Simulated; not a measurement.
# ZrNi3, a strained cell with displaced atoms

```yaml
crystal:
  lattice:
    - [5.41929, -0.05424, -0.01318]
    - [-2.75662, 4.61182, -0.02938]
    - [-0.01069, -0.03369, 4.36162]
  atoms:
    - { symbol: Ni, position: [0.84375, 0.64779, 0.23528] }
    - { symbol: Ni, position: [0.12175, 0.82347, 0.75301] }
    - { symbol: Ni, position: [0.29977, 0.15936, 0.25494] }
    - { symbol: Ni, position: [0.16695, 0.30076, 0.74534] }
    - { symbol: Ni, position: [0.85163, 0.14565, 0.24814] }
    - { symbol: Ni, position: [0.71145, 0.84640, 0.72229] }
    - { symbol: Zr, position: [0.33956, 0.68243, 0.26531] }
    - { symbol: Zr, position: [0.65739, 0.29619, 0.74507] }
```

Single point with r2SCAN, no spin polarisation. Cutoff 500 eV, PAW datasets, 4×4×4 (shifted by 0.5, 0, 0 steps) k mesh, fermi-dirac filling (width 0.1 eV).

Stress: The pressure is -7.0 GPa (compression positive), so with the atoms held at these fractions the cell would first shrink; the forces are large, so a full relaxation may end otherwise. The principal stresses -9.3, -7.3, -4.3 GPa differ, so its shape would change too.
Forces: The largest is on Ni6: 1.25 eV/Å, components (-0.61, -0.78, 0.75). It makes 115° with the line to a nearest neighbour, Ni2 at 2.29 Å.
Formation energy: -0.37 eV an atom against the elements' usual phases (free molecules for gases, crystals otherwise, with no correction for O₂ or N₂), so it is bound against them; other compounds may still compete. Relaxing would lower it.
Charges: Bader charges in e: Zr +1.62, Ni -0.56 to -0.50. In the mean Zr gives up most and Ni takes most.
Electronic structure: It is a metal, with about 1.3 states/eV a cell as the mean within 0.25 eV of the Fermi level, mostly Ni d (57 %), Zr d (16 %) and Ni s (13 %).

Origin: a strained cell with displaced atoms, so it need not be a known compound. Caveats: no spin polarisation, so a magnetic state may lie lower; the k mesh is coarse if the cell is a metal.

Run time: the run behind this (8 atoms in its input) needed 3 min of wall time on 2 threads (processor not recorded). The program was a development build.
